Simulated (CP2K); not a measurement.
# ZrS2 at PBE/SZV: moving one setting at a time

Aim: start from a run with usual settings and see what each changed setting does to the results.

Computed with CP2K 2026.2 (PBE/SZV, atoms fixed, no spin polarisation, unless a step's input says otherwise).

**1. Starting point**

Symmetry: P-3m1, No. 164, trigonal system. Conventional cell: a = 3.674 Å, b = 3.674 Å, c = 5.857 Å, α = 90.00°, β = 90.00°, γ = 120.00°. Zr (site symmetry -3m) has 6 S at 2.57 Å as nearest neighbours. S (site symmetry 3m) has 3 Zr at 2.57 Å as nearest neighbours.

As a file:

```xyz
3
Lattice="3.6744 0.0000 0.0000 -1.8372 3.1821 0.0000 0.0000 0.0000 5.8569" Properties=species:S:1:pos:R:3 pbc="T T T"
Zr    0.0000    0.0000    0.0000
S     0.0000    2.1214    1.4421
S     1.8372    1.0607    4.4147
```

The structure type (1T (CdI2) bulk) is imposed and need not be the compound's stable one.

**2. The reference run**

A small atomic basis brings errors of its own in gap and pressure, and the grid adds noise to the pressure.

Contents of run.inp:

```
&GLOBAL
 PROJECT run
 RUN_TYPE ENERGY_FORCE
 PRINT_LEVEL LOW
&END GLOBAL
&FORCE_EVAL
 METHOD QS
 STRESS_TENSOR ANALYTICAL
 &DFT
  BASIS_SET_FILE_NAME BASIS_MOLOPT
  POTENTIAL_FILE_NAME GTH_POTENTIALS
  &QS
   EXTRAPOLATION USE_GUESS
  &END QS
  &MGRID
   CUTOFF 350
   REL_CUTOFF 50
  &END MGRID
  &XC
   &XC_FUNCTIONAL PBE
   &END XC_FUNCTIONAL
  &END XC
  &KPOINTS
   SCHEME MONKHORST-PACK 5 5 3
   SYMMETRY F
   FULL_GRID F
  &END KPOINTS
  &SCF
   ADDED_MOS 9
   EPS_SCF 1e-6
   MAX_SCF 80
   &DIAGONALIZATION
   &END DIAGONALIZATION
   &MIXING
    METHOD BROYDEN_MIXING
    ALPHA 0.3
   &END MIXING
   &SMEAR
    METHOD FERMI_DIRAC
    ELECTRONIC_TEMPERATURE [K] 232
   &END SMEAR
   &PRINT
    &ITERATION_INFO
    &END ITERATION_INFO
   &END PRINT
  &END SCF
  &PRINT
   &BAND_STRUCTURE
    FILE_NAME bands.bs
    ADDED_MOS 6
    &KPOINT_SET
     UNITS B_VECTOR
     SPECIAL_POINT 0.00000000 0.00000000 0.00000000
     NPOINTS 0
    &END KPOINT_SET
    &KPOINT_SET
     UNITS B_VECTOR
     SPECIAL_POINT 0.50000000 0.00000000 0.00000000
     NPOINTS 0
    &END KPOINT_SET
    &KPOINT_SET
     UNITS B_VECTOR
     SPECIAL_POINT 0.33333333 0.33333333 0.00000000
     NPOINTS 0
    &END KPOINT_SET
    &KPOINT_SET
     UNITS B_VECTOR
     SPECIAL_POINT 0.00000000 0.00000000 0.50000000
     NPOINTS 0
    &END KPOINT_SET
    &KPOINT_SET
     UNITS B_VECTOR
     SPECIAL_POINT 0.50000000 0.00000000 0.50000000
     NPOINTS 0
    &END KPOINT_SET
    &KPOINT_SET
     UNITS B_VECTOR
     SPECIAL_POINT 0.33333333 0.33333333 0.50000000
     NPOINTS 0
    &END KPOINT_SET
    &KPOINT_SET
     UNITS B_VECTOR
     SPECIAL_POINT -0.08854200 0.04166700 0.00000000
     NPOINTS 0
    &END KPOINT_SET
    &KPOINT_SET
     UNITS B_VECTOR
     SPECIAL_POINT 0.00000000 0.50000000 0.50000000
     NPOINTS 0
    &END KPOINT_SET
   &END BAND_STRUCTURE
  &END PRINT
 &END DFT
 &SUBSYS
  &CELL
   A 3.67439908 0.00000000 0.00000000
   B -1.83719954 3.18212295 0.00000000
   C 0.00000000 -0.00000000 5.85685627
  &END CELL
  &COORD
   SCALED
   Zr 0.00000000 0.00000000 -0.00000000
   S 0.33333333 0.66666667 0.24623246
   S 0.66666667 0.33333333 0.75376754
  &END COORD
  &KIND Zr
   BASIS_SET SZV-MOLOPT-SR-GTH
   POTENTIAL GTH-PBE
  &END KIND
  &KIND S
   BASIS_SET SZV-MOLOPT-SR-GTH
   POTENTIAL GTH-PBE
  &END KIND
 &END SUBSYS
 &PRINT
  &STRESS_TENSOR
  &END STRESS_TENSOR
  &FORCES
  &END FORCES
 &END PRINT
&END FORCE_EVAL
```

On the command line:

```bash
cp2k.psmp -i run.inp
```

The log of the run, cut to the lines that bear on the results:

```text
CP2K| version string:                                       CP2K version 2026.2
[...]
                             - Atoms:                                          3
[...]
                             - Spherical basis functions:                     18
[...]
 Number of electrons:                                                         24
[...]
     1 NoMix/Diag. 0.30E+00    0.4     1.27290578       -67.2558243761 -6.73E+01
[...]
    12 Broy./Diag. 0.30E+00    0.6     0.00000011       -67.3342280004  7.52E-06
  *** SCF run converged in    12 steps ***
[...]
  Overlap energy of the core charge distribution:               0.00000000000131
  Self energy of the core charge distribution:               -134.78814974727553
  Core Hamiltonian energy:                                     32.62521884499936
  Hartree energy:                                              45.74914402671124
  Exchange-correlation energy:                                -10.92044112468244
  Electronic entropic energy:                                  -0.00000000015693
  Fermi energy:                                                 0.30225076118733
  Total energy:                                               -67.33422800040300
  Total energy (extrapolated to T->0):                        -67.33422800032453
[...]
 ENERGY| Total FORCE_EVAL ( QS ) energy [hartree]            -67.334224629230448
 FORCES| Atomic forces [hartree/bohr]
 FORCES|   Atom     x               y               z               |f|
 FORCES|      1 -4.08528020E-15 -4.11020622E-09  7.19654636E-10   4.17273267E-09
 FORCES|      2  4.90772946E-09  8.22102310E-10 -3.01121697E-02   3.01121697E-02
 FORCES|      3 -4.90772165E-09  3.28809666E-09  3.01121690E-02   3.01121690E-02
 FORCES| Sum     3.72127656E-15 -7.24396715E-15  9.73318648E-14
 FORCES| Total atomic force                                       9.76719758E-14
 STRESS| Analytical stress tensor [bar]
 STRESS|                        x                   y                   z
 STRESS|      x       -8.34965075501E+04  -1.76757943227E-01   1.78400604550E-02
 STRESS|      y       -1.76757943227E-01  -8.34967637299E+04  -2.37830958406E-02
 STRESS|      z        1.78400604550E-02  -2.37830958406E-02  -8.48602292347E+04
 STRESS| 1/3 Trace                                            -8.39511668383E+04
 STRESS| Determinant                                          -5.91619055678E+14
[...]
```

Wall time 8.4 s (2 threads of Arm Neoverse N1, shared host); peak memory 0.22 GiB.

Gap 0.53 eV; pressure -8.4 GPa.

**3. Change: EPS_SCF = 1e-9**

Changes to run.inp since step 2:

```diff
@@ -29,3 +29,3 @@
    ADDED_MOS 9
-   EPS_SCF 1e-6
+   EPS_SCF 1e-9
    MAX_SCF 80
```

On the command line:

```bash
cp2k.psmp -i run.inp
```

The log of the run, cut to the lines that bear on the results:

```text
CP2K| version string:                                       CP2K version 2026.2
[...]
                             - Atoms:                                          3
[...]
                             - Spherical basis functions:                     18
[...]
 Number of electrons:                                                         24
[...]
     1 NoMix/Diag. 0.30E+00    0.4     1.27290578       -67.2558243761 -6.73E+01
[...]
    19 Broy./Diag. 0.30E+00    0.5     2.6837E-10       -67.3342246298 -6.43E-09
  *** SCF run converged in    19 steps ***
[...]
  Overlap energy of the core charge distribution:               0.00000000000131
  Self energy of the core charge distribution:               -134.78814974727553
  Core Hamiltonian energy:                                     32.62521917600166
  Hartree energy:                                              45.74914671345988
  Exchange-correlation energy:                                -10.92044077183330
  Electronic entropic energy:                                  -0.00000000015693
  Fermi energy:                                                 0.30225066957181
  Total energy:                                               -67.33422462980292
  Total energy (extrapolated to T->0):                        -67.33422462972445
[...]
 ENERGY| Total FORCE_EVAL ( QS ) energy [hartree]            -67.334224629230519
 FORCES| Atomic forces [hartree/bohr]
 FORCES|   Atom     x               y               z               |f|
 FORCES|      1 -7.95808847E-15 -4.11023790E-09  7.19712795E-10   4.17277391E-09
 FORCES|      2  4.90771099E-09  8.22128877E-10 -3.01121519E-02   3.01121519E-02
 FORCES|      3 -4.90770032E-09  3.28809770E-09  3.01121512E-02   3.01121512E-02
 FORCES| Sum     2.71863149E-15 -1.13256407E-14  8.93243812E-14
 FORCES| Total atomic force                                       9.00805538E-14
 STRESS| Analytical stress tensor [bar]
 STRESS|                        x                   y                   z
 STRESS|      x       -8.34965088596E+04  -1.76757875732E-01   1.78399760505E-02
 STRESS|      y       -1.76757875732E-01  -8.34967650393E+04  -2.37830375149E-02
 STRESS|      z        1.78399760505E-02  -2.37830375149E-02  -8.48601744359E+04
 STRESS| 1/3 Trace                                            -8.39511494449E+04
 STRESS| Determinant                                          -5.91618692194E+14
[...]
```

Run time: 12 s. Hardware: 2 threads of Arm Neoverse N1, shared host; peak memory 0.23 GiB.

Against the reference run the gap moves by 0.00 eV and the energy by 0.0 meV/atom.

**4. Change: KPOINTS = 4x4x4**

Changes to run.inp since step 3:

```diff
@@ -23,3 +23,3 @@
   &KPOINTS
-   SCHEME MONKHORST-PACK 5 5 3
+   SCHEME MONKHORST-PACK 4 4 4
    SYMMETRY F
@@ -29,3 +29,3 @@
    ADDED_MOS 9
-   EPS_SCF 1e-9
+   EPS_SCF 1e-6
    MAX_SCF 80
```

On the command line:

```bash
cp2k.psmp -i run.inp
```

The log of the run, cut to the lines that bear on the results:

```text
CP2K| version string:                                       CP2K version 2026.2
[...]
                             - Atoms:                                          3
[...]
                             - Spherical basis functions:                     18
[...]
 Number of electrons:                                                         24
[...]
     1 NoMix/Diag. 0.30E+00    0.4     2.03843929       -67.2558243761 -6.73E+01
[...]
    13 Broy./Diag. 0.30E+00    0.5     0.00000009       -67.3372522918  2.30E-06
  *** SCF run converged in    13 steps ***
[...]
  Overlap energy of the core charge distribution:               0.00000000000131
  Self energy of the core charge distribution:               -134.78814974727553
  Core Hamiltonian energy:                                     32.61847738797103
  Hartree energy:                                              45.75136185502908
  Exchange-correlation energy:                                -10.91894178750756
  Electronic entropic energy:                                  -0.00000000000027
  Fermi energy:                                                 0.29885922485868
  Total energy:                                               -67.33725229178194
  Total energy (extrapolated to T->0):                        -67.33725229178181
[...]
 ENERGY| Total FORCE_EVAL ( QS ) energy [hartree]            -67.337252539354466
 FORCES| Atomic forces [hartree/bohr]
 FORCES|   Atom     x               y               z               |f|
 FORCES|      1  1.90831402E-09 -5.21621582E-09 -4.05035124E-10   5.56907742E-09
 FORCES|      2 -8.10880533E-04  4.68166690E-04 -2.86358377E-02   2.86511415E-02
 FORCES|      3  8.10878625E-04 -4.68161473E-04  2.86358381E-02   2.86511418E-02
 FORCES| Sum     1.44677022E-14 -8.62130463E-15  5.85018145E-14
 FORCES| Total atomic force                                       6.08777759E-14
 STRESS| Analytical stress tensor [bar]
 STRESS|                        x                   y                   z
 STRESS|      x       -9.14985057529E+04   6.34910055580E+03  -2.75757771459E+03
 STRESS|      y        6.34910055580E+03  -8.41672405078E+04   1.59207725267E+03
 STRESS|      z       -2.75757771459E+03   1.59207725267E+03  -7.95893120828E+04
 STRESS| 1/3 Trace                                            -8.50850194478E+04
 STRESS| Determinant                                          -6.08906826971E+14
[...]
```

Run time: 8.6 s. Hardware: 2 threads of Arm Neoverse N1, shared host; peak memory 0.22 GiB.

Against the reference run the gap moves by +0.04 eV and the energy by -27.5 meV/atom.

**5. Change: ALPHA = 0.6**

Changes to run.inp since step 4:

```diff
@@ -23,3 +23,3 @@
   &KPOINTS
-   SCHEME MONKHORST-PACK 4 4 4
+   SCHEME MONKHORST-PACK 5 5 3
    SYMMETRY F
@@ -35,3 +35,3 @@
     METHOD BROYDEN_MIXING
-    ALPHA 0.3
+    ALPHA 0.6
    &END MIXING
```

On the command line:

```bash
cp2k.psmp -i run.inp
```

The log of the run, cut to the lines that bear on the results:

```text
CP2K| version string:                                       CP2K version 2026.2
[...]
                             - Atoms:                                          3
[...]
                             - Spherical basis functions:                     18
[...]
 Number of electrons:                                                         24
[...]
     1 NoMix/Diag. 0.60E+00    0.3     1.27290578       -67.2558243761 -6.73E+01
[...]
    10 Broy./Diag. 0.60E+00    0.5     0.00000081       -67.3342344409  2.64E-05
  *** SCF run converged in    10 steps ***
[...]
  Overlap energy of the core charge distribution:               0.00000000000131
  Self energy of the core charge distribution:               -134.78814974727553
  Core Hamiltonian energy:                                     32.62521868079288
  Hartree energy:                                              45.74913922745481
  Exchange-correlation energy:                                -10.92044260175137
  Electronic entropic energy:                                  -0.00000000015694
  Fermi energy:                                                 0.30225101487909
  Total energy:                                               -67.33423444093486
  Total energy (extrapolated to T->0):                        -67.33423444085639
[...]
 ENERGY| Total FORCE_EVAL ( QS ) energy [hartree]            -67.334224629230391
 FORCES| Atomic forces [hartree/bohr]
 FORCES|   Atom     x               y               z               |f|
 FORCES|      1  3.22376545E-16 -4.11023512E-09 -4.02832002E-08   4.04923481E-08
 FORCES|      2  4.90770477E-09  8.22137241E-10 -3.01121835E-02   3.01121835E-02
 FORCES|      3 -4.90769792E-09  3.28809389E-09  3.01122238E-02   3.01122238E-02
 FORCES| Sum     7.16782687E-15 -3.99563359E-15  2.70689721E-13
 FORCES| Total atomic force                                       2.70814083E-13
 STRESS| Analytical stress tensor [bar]
 STRESS|                        x                   y                   z
 STRESS|      x       -8.34965755133E+04  -1.76757931206E-01   1.78399583773E-02
 STRESS|      y       -1.76757931206E-01  -8.34968316931E+04  -2.37830031692E-02
 STRESS|      z        1.78399583773E-02  -2.37830031692E-02  -8.48603425794E+04
 STRESS| 1/3 Trace                                            -8.39512499286E+04
 STRESS| Determinant                                          -5.91620808996E+14
[...]
```

Wall time 7.1 s (2 threads of Arm Neoverse N1, shared host); peak memory 0.22 GiB.

Against the reference run the gap moves by 0.00 eV and the energy by 0.0 meV/atom.

(Continued in part 2 of 2.)
